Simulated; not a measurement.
# Pressure against volume in Be3NiS4

The cell was found from a structure generator's guess, not taken from experiment.

These are results of DFT PBE, scalar-relativistic, plane waves, PAW, not measurements. The final run on the 8-atom cell used 420 eV, a Γ-centred 6×6×6 mesh, 0.10 eV smearing and collinear spin.

```
Be Ni S
1.0
     4.95870    0.00000    0.00000
     0.00000    4.95870    0.00000
     0.00000    0.00000    4.95870
Be Ni S
3 1 4
Cartesian
  2.4794 2.4794 0.0000
  2.4794 0.0000 2.4794
  0.0000 2.4794 2.4794
  0.0000 0.0000 0.0000
  1.2865 1.2865 1.2865
  1.2865 3.6722 3.6722
  3.6722 1.2865 3.6722
  3.6722 3.6722 1.2865
```

The cell was set to several volumes, with shape and atoms relaxed at each where symmetry leaves them free. Pressure is positive in compression, and energies count from the lowest row. No row has a gap on its mesh.

```
row  V (Å³/atom)  P (GPa)  ΔE (meV/atom)  largest moment (μB)
  1       13.412    14.36           73.9                 0.99
  2       13.869     9.94           39.4                 1.05
  3       14.327        ?              ?                    ?
  4       14.784     2.83            3.9                 1.14
  5       15.241    -0.03            0.0                 1.17
  6       15.698    -2.52            3.7                 1.19
  7       16.155    -4.66           14.1                 1.21
  8       16.765    -7.07           36.6                 1.24
```

Task: Find B = −V·ΔP/ΔV from rows 4 and 6 and from rows 1 and 2, and from the two its slope B′ and its value B0 at zero pressure.

Result: Rows 4 and 6 give −(14.784 + 15.698)/2 × (-2.52 − (2.83))/(15.698 − 14.784) = 89.2 GPa at a mean pressure of 0.16 GPa. Rows 1 and 2 give −(13.412 + 13.869)/2 × (9.94 − (14.36))/(13.869 − 13.412) = 131.9 GPa at a mean pressure of 12.15 GPa. So B′ = (131.9 − 89.2)/(12.15 − (0.16)) = 3.56 and B0 = 89.2 − 3.56 × (0.16) = 88.6 GPa. A third-order Birch–Murnaghan fit to all the energies gives B0 = 88.8 GPa and B′ = 3.7.

Task: Estimate the pressure and energy of row 3.

Result: From row 5, V0 = 15.241 × (1 + (-0.03)/88.6) = 15.236 Å³/atom. Murnaghan's form P = (B0/B′)·[(V0/V)^B′ − 1] gives (88.6/3.56) × [(15.236/14.327)^3.56 − 1] = 6.09 GPa; the computed pressure is 6.13 GPa, so the estimate is off by -0.04 GPa. The work of compression from row 4, with the mean of the two pressures, gives ΔE = 3.9 + (6.09 + 2.83)/2 × (14.784 − 14.327)/160.2 × 1000 = 16.6 meV/atom (1 eV/Å³ = 160.2 GPa); the computed value is 16.6 meV/atom. Its largest moment is 1.10 μB.

No Hubbard U is applied to the 3d shell of Ni. The magnetic state reached may not be the lowest. All volumes keep the k mesh of the relaxed cell. A later test with randomly moved atoms came back to the same energy, though modes that don't fit the test's cell weren't probed.

Wall time of the runs with 8 atoms in the input, where recorded: PBE relaxation (7 runs), 15 to 19 s each; PBE cell relaxation (2 runs), 9.2 to 28 s each. They ran on one thread of Intel Xeon 6975P-C (Granite Rapids). Launch command: `dft run input.yaml --threads 1 --pin off --max-ram 2560MiB --backend cpu --events-out ev --progress --plain --runs-dir out`. The times give a sense of scale, and aren't a controlled comparison. The hosts were shared, so the times are rough. The program was a development build.
